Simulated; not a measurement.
# ZrTi5C6: balancing the decomposition

These are results of an electronic-structure code, DFT PBE, scalar-relativistic, plane waves, PAW, not measurements. Settings: cutoff 420 eV, Γ-centred meshes spaced at most about 0.3 Å⁻¹, and about 0.25 Å⁻¹ or finer for metals (2π included), Gaussian smearing. No spin polarisation.

Energies over the elements count from the elements' standard structures at the same level, with no fitted energy shifts.

All energies are static (0 K, no zero-point motion). The reference form of C is held partly by dispersion forces, which this level lacks.

A trial structure of ZrTi5C6 (reached from: Zr and Ti ordered on rock salt sites; relaxed: space group Pmmm (No. 47), a = 3.113 Å, b = 4.411 Å, c = 9.340 Å) has a formation energy of -0.791 eV/atom. At its composition the lowest mixture among the elements and 10 reference phases computed alike (others may be missing) consists of these:

| phase | source | ΔE_f (eV/atom) |
| --- | --- | --- |
| TiC (Fm-3m) | textbook type | -0.831 |
| ZrC (Fm-3m) | textbook type | -0.858 |

Problem. Write the balanced decomposition and find its energy per atom, per formula unit and per mole of formula units.

Solution. Balancing Zr, Ti and C gives ZrTi5C6 → 5 TiC + ZrC. The left side holds 12 atoms, and the products take 10/12 (TiC) and 2/12 (ZrC) of them. The mixture therefore lies at 10/12 × (-0.831) + 2/12 × (-0.858) = -0.836 eV/atom. The reaction energy is -0.836 − (-0.791) = -0.045 eV/atom. Times 12 atoms that is -0.540 eV per ZrTi5C6, and times 96.485 it is -52 kJ per mole of ZrTi5C6. Decomposition is downhill, so the trial structure is unstable against this mixture.
